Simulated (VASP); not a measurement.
# TlCl in VASP: one cell, several levels of theory, part 2 of 2

The system is TlCl, a lower-symmetry cell derived from the rocksalt prototype, a generated structure that needn't be the ground state.

VASP 6.6.1, plane waves, PAW. Earlier steps stand in the parts before.

## 3. r2SCAN

File INCAR:

```
ENCUT = 520.000000
SIGMA = 0.010000
EDIFF = 1.00e-07
ALGO = Normal
METAGGA = R2SCAN
PREC = Accurate
IBRION = -1
ISIF = 2
ISMEAR = 0
NBANDS = 17
NELM = 120
NSW = 0
LASPH = .TRUE.
LCHARG = .TRUE.
LELF = .TRUE.
LWAVE = .FALSE.
LREAL = .FALSE.
```

File KPOINTS:

```
KPOINTS created by Atomic Simulation Environment
0
Gamma
8 8 8
0 0 0
```

File KPOINTS_OPT:

```
special points
7
Reciprocal
0.0000000000 0.0000000000 0.0000000000 1
0.5000000000 0.0000000000 0.5000000000 1
0.6250000000 0.2500000000 0.6250000000 1
0.3750000000 0.3750000000 0.7500000000 1
0.5000000000 0.5000000000 0.5000000000 1
0.5000000000 0.2500000000 0.7500000000 1
0.0000000000 0.0000000000 0.5000000000 1
```

File POSCAR:

```
Tl Cl
 1.0000000000000000
     0.0000000000000000    3.2163560132000000    3.2163560132000000
     3.1002455610999999    0.0000000000000000    3.2163560132000000
     3.1002455610999999    3.2163560132000000    0.0000000000000000
 Tl  Cl
   1   1
Cartesian
  0.0000000000000000  0.0000000000000000  0.0000000000000000
  3.1002455610999999  3.2163560132000000  3.2163560132000000
```

The run is started by

```console
> mpirun -np 1 vasp_std
```

Printed to the terminal (iteration lines stand in OSZICAR):

```text
POSCAR found type information on POSCAR TlCl
 POSCAR found :  2 types and       2 ions
 -----------------------------------------------------------------------------
|                                                                             |
|                                                                             |
|     You enforced a specific xc type in the INCAR file but a different       |
|     I HOPE YOU KNOW WHAT YOU ARE DOING!                                     |
|                                                                             |
 -----------------------------------------------------------------------------

 LDA part: xc-table for (None), standard interpolation
 POSCAR, INCAR and KPOINTS ok, starting setup
 FFT: planning ... GRIDC
 FFT: planning ... GRID_SOFT
 FFT: planning ... GRID
 WAVECAR not read
 entering main loop
 Start KPOINTS_OPT (optional k-point list driver)
k-point batch [1-7\7]
```

OSZICAR:

```text
N       E                     dE             d eps       ncg     rms          rms(c)
DAV:   1     0.431691472598E+02    0.43169E+02   -0.99591E+03  2038   0.104E+03
DAV:   2    -0.628451081380E+02   -0.10601E+03   -0.10267E+03  2545   0.231E+02
DAV:   3    -0.672405500022E+02   -0.43954E+01   -0.43853E+01  2336   0.419E+01
DAV:   4    -0.672762256352E+02   -0.35676E-01   -0.35669E-01  2820   0.430E+00
DAV:   5    -0.672767403409E+02   -0.51471E-03   -0.51469E-03  2559   0.491E-01    0.361E+00
DAV:   6    -0.615507886892E+02    0.57260E+01   -0.18073E+00  2244   0.115E+01    0.333E+00
DAV:   7    -0.615113501539E+02    0.39439E-01   -0.22276E-01  2677   0.255E+00    0.205E+00
DAV:   8    -0.615184157885E+02   -0.70656E-02   -0.19030E-02  2332   0.109E+00    0.757E-01
DAV:   9    -0.615227974174E+02   -0.43816E-02   -0.73957E-03  2309   0.681E-01    0.171E-01
DAV:  10    -0.615231916523E+02   -0.39423E-03   -0.96903E-04  2620   0.228E-01    0.584E-02
DAV:  11    -0.615232497723E+02   -0.58120E-04   -0.10371E-04  2525   0.895E-02    0.357E-02
DAV:  12    -0.615232411876E+02    0.85847E-05   -0.59775E-05  2548   0.530E-02    0.313E-03
DAV:  13    -0.615232410767E+02    0.11092E-06   -0.11604E-06  2633   0.759E-03    0.219E-03
DAV:  14    -0.615232408615E+02    0.21520E-06   -0.11661E-07  2096   0.230E-03    0.445E-04
DAV:  15    -0.615232408648E+02   -0.33267E-08   -0.13680E-08  1350   0.845E-04
   1 F= -.61523241E+02 E0= -.61523241E+02  d E =-.458751E-60
       N       E                     dE             ncg
DAV:   1     0.181982269128E+04   -0.36836E+04      238
DAV:   2     0.108318287241E+04   -0.73664E+03      309
DAV:   3     0.105536391608E+04   -0.27819E+02      286
DAV:   4     0.105517215634E+04   -0.19176E+00      340
DAV:   5     0.105516932856E+04   -0.28278E-02      296
DAV:   6     0.105516926276E+04   -0.65806E-04      332
DAV:   7     0.105516926095E+04   -0.18092E-05      322
DAV:   8     0.105516926090E+04   -0.50982E-07      300
```

OUTCAR, selected sections:

```text
k-points           NKPTS =     59   k-points in BZ     NKDIM =     59   number of bands    NBANDS=     17

   NELECT =      20.0000    total number of electrons

   dimension x,y,z NGX =    36 NGY =   36 NGZ =   36
   dimension x,y,z NGXF=    72 NGYF=   72 NGZF=   72

  energy-cutoff  :      520.00
  volume of cell :       64.14
      direct lattice vectors                 reciprocal lattice vectors
     0.000000000  3.216356013  3.216356013    -0.161277547  0.155455428  0.155455428
     3.100245561  0.000000000  3.216356013     0.161277547 -0.155455428  0.155455428
     3.100245561  3.216356013  0.000000000     0.161277547  0.155455428 -0.155455428

 k-points in reciprocal lattice and weights: KPOINTS created by Atomic Simulation Env
   0.00000000  0.00000000  0.00000000       0.002
   0.12500000  0.00000000  0.00000000       0.016
   0.25000000  0.00000000  0.00000000       0.016
   0.37500000  0.00000000  0.00000000       0.016
   0.50000000  0.00000000  0.00000000       0.008
   0.12500000  0.12500000  0.00000000       0.008
   0.25000000  0.12500000  0.00000000       0.031
   0.37500000  0.12500000  0.00000000       0.031
[... 51 more k-points ...]

 E-fermi :   1.8803

 k-point     1 :       0.0000    0.0000    0.0000
  band No.  band energies     occupation
      1     -13.0203      2.00000
      2      -8.4483      2.00000
      3      -8.4446      2.00000
      4      -8.4446      2.00000
      5      -8.4245      2.00000
      6      -8.4015      2.00000
      7      -2.3096      2.00000
      8      -0.5176      2.00000
      9      -0.3853      2.00000
     10      -0.3853      2.00000
     11       9.0505      0.00000
     12       9.0505      0.00000
     13       9.6022      0.00000
     14      11.0373      0.00000
     15      11.0373      0.00000
     16      11.1929      0.00000
     17      11.9191      0.00000

 k-point     2 :       0.1250    0.0000    0.0000
  band No.  band energies     occupation
      1     -12.9935      2.00000
      2      -8.4473      2.00000
      3      -8.4421      2.00000
      4      -8.4418      2.00000
      5      -8.4262      2.00000
      6      -8.4082      2.00000
      7      -2.6053      2.00000
      8      -0.4376      2.00000
      9      -0.3682      2.00000
     10      -0.0530      2.00000
     11       7.8798      0.00000
     12       8.5078      0.00000
     13       8.8959      0.00000
     14      10.8149      0.00000
     15      11.3915      0.00000
     16      11.4605      0.00000
     17      12.9992      0.00000

 k-point     3 :       0.2500    0.0000    0.0000
  band No.  band energies     occupation
      1     -12.9275      2.00000
      2      -8.4532      2.00000
      3      -8.4493      2.00000
      4      -8.4429      2.00000
      5      -8.4130      2.00000
      6      -8.4129      2.00000
      7      -3.1012      2.00000
      8      -0.3485      2.00000
      9      -0.3252      2.00000
     10       0.6799      2.00000
     11       6.1870      0.00000
     12       7.6311      0.00000
     13       7.9370      0.00000
     14      10.7016      0.00000
     15      12.1676      0.00000
     16      12.1735      0.00000
     17      14.5962      0.00000

 k-point     4 :       0.3750    0.0000    0.0000
  band No.  band energies     occupation
      1     -12.8594      2.00000
      2      -8.4688      2.00000
      3      -8.4617      2.00000
      4      -8.4501      2.00000
      5      -8.4027      2.00000
      6      -8.3950      2.00000
      7      -3.4682      2.00000
      8      -0.2792      2.00000
      9      -0.2602      2.00000
     10       1.4044      2.00000
     11       4.8841      0.00000
     12       6.9906      0.00000
     13       7.2386      0.00000
     14      11.0790      0.00000
     15      13.1917      0.00000
     16      13.2710      0.00000
     17      14.5844      0.00000

 k-point     5 :       0.5000    0.0000    0.0000
  band No.  band energies     occupation
      1     -12.8306      2.00000
      2      -8.4754      2.00000
      3      -8.4696      2.00000
      4      -8.4520      2.00000
      5      -8.3972      2.00000
      6      -8.3873      2.00000
      7      -3.5996      2.00000
      8      -0.2592      2.00000
      9      -0.2223      2.00000
     10       1.7667      2.00000
     11       4.3302      0.00000
     12       6.7614      0.00000
     13       6.9867      0.00000
     14      11.4815      0.00000
     15      13.8038      0.00000
     16      14.0918      0.00000
     17      14.2454      0.00000

 k-point     6 :       0.1250    0.1250    0.0000
  band No.  band energies     occupation
      1     -12.9891      2.00000
      2      -8.4486      2.00000
      3      -8.4411      2.00000
      4      -8.4351      2.00000
      5      -8.4326      2.00000
      6      -8.3993      2.00000
      7      -2.5870      2.00000
      8      -0.5833      2.00000
      9      -0.4396      2.00000
     10       0.1189      2.00000
     11       7.3551      0.00000
     12       8.6602      0.00000
     13       9.1119      0.00000
     14      10.1600      0.00000
     15      12.0786      0.00000
     16      12.1333      0.00000
     17      12.6831      0.00000

 k-point     7 :       0.2500    0.1250    0.0000
  band No.  band energies     occupation
      1     -12.9422      2.00000
      2      -8.4502      2.00000
      3      -8.4423      2.00000
      4      -8.4349      2.00000
      5      -8.4196      2.00000
      6      -8.3994      2.00000
      7      -2.9003      2.00000
      8      -0.5569      2.00000
      9      -0.4382      2.00000
     10       0.5371      2.00000
     11       6.2793      0.00000
     12       7.9356      0.00000
     13       8.4535      0.00000
     14      10.2675      0.00000
     15      12.2388      0.00000
     16      12.8295      0.00000
     17      13.9085      0.00000

[... the tables of k-points 8 to 59 left out ...]

  Total        0.8902161      0.1305479      0.1305479      0.0000000      0.0000000     -0.0000000
  in kB       22.2357457      3.2608151      3.2608151      0.0000000      0.0000000     -0.0000000
  external PRESSURE =       9.5857920 kB  Pullay stress =       0.0000000 kB

 POSITION                                       TOTAL-FORCE (eV/Angst)
 -----------------------------------------------------------------------------------
      0.00000      0.00000      0.00000         0.000000     -0.000000      0.000000
      3.10025      3.21636      3.21636        -0.000000      0.000000     -0.000000
 -----------------------------------------------------------------------------------
    total drift:                                0.000000      0.000000      0.000000

  FREE ENERGIE OF THE ION-ELECTRON SYSTEM (eV)
  ---------------------------------------------------
  free  energy   TOTEN  =       -61.5232408648 eV

  energy  without entropy=      -61.5232408648  energy(sigma->0) =      -61.52324086
```

Hardware: 1 MPI rank of Intel Xeon Platinum 8488C, shared host.

The levels at the points of KPOINTS_OPT are read from vasprun.xml.

Band energies at the special points (eV, zero at the top of v, the last band that the electrons fill by count):

```
point    v−1      v     c   c+1
    Γ  -2.15  -2.15  7.28  7.28
    X  -2.77  -2.57  5.20  6.59
    U  -2.40  -1.45  4.67  5.14
    K  -2.40  -1.45  4.67  5.14
    L  -1.99   0.00  2.56  4.99
    W  -3.01  -0.90  4.86  5.19
```

The r2SCAN gap is 2.56 eV, direct at L. Pressure: 0.96 GPa; the forces vanish within 0.01 eV/Å.

## 4. Summary

What follows sums up all 2 parts.

```
 level  gap (eV)  pressure (GPa)  unnamed: gap (eV)  unnamed: pressure (GPa)
   PBE      2.27            1.87              2.26                    1.94
r2SCAN      2.56            0.96              2.55                    1.03
```

The gap runs from 2.27 eV (PBE) to 2.56 eV (r2SCAN). Spin-orbit coupling is left out, though the cell holds Tl (Z = 81); in an element this heavy it can shift bands and gaps by tenths of an eV. The pressure is highest with PBE (1.9 GPa) and lowest with r2SCAN (1.0 GPa), which orders the cells that they would relax to. The two programs agree on the gap within 0.02 eV, far less than the spread between functionals. Datasets and cutoffs are each program's own.

Wall time of the runs with 2 atoms in the input: PBE single point, 79 s; r2SCAN single point, 4.2 min. They ran on one MPI rank of Intel Xeon Platinum 8488C. This isn't a like-for-like benchmark. The machines were shared, so the times are rough.
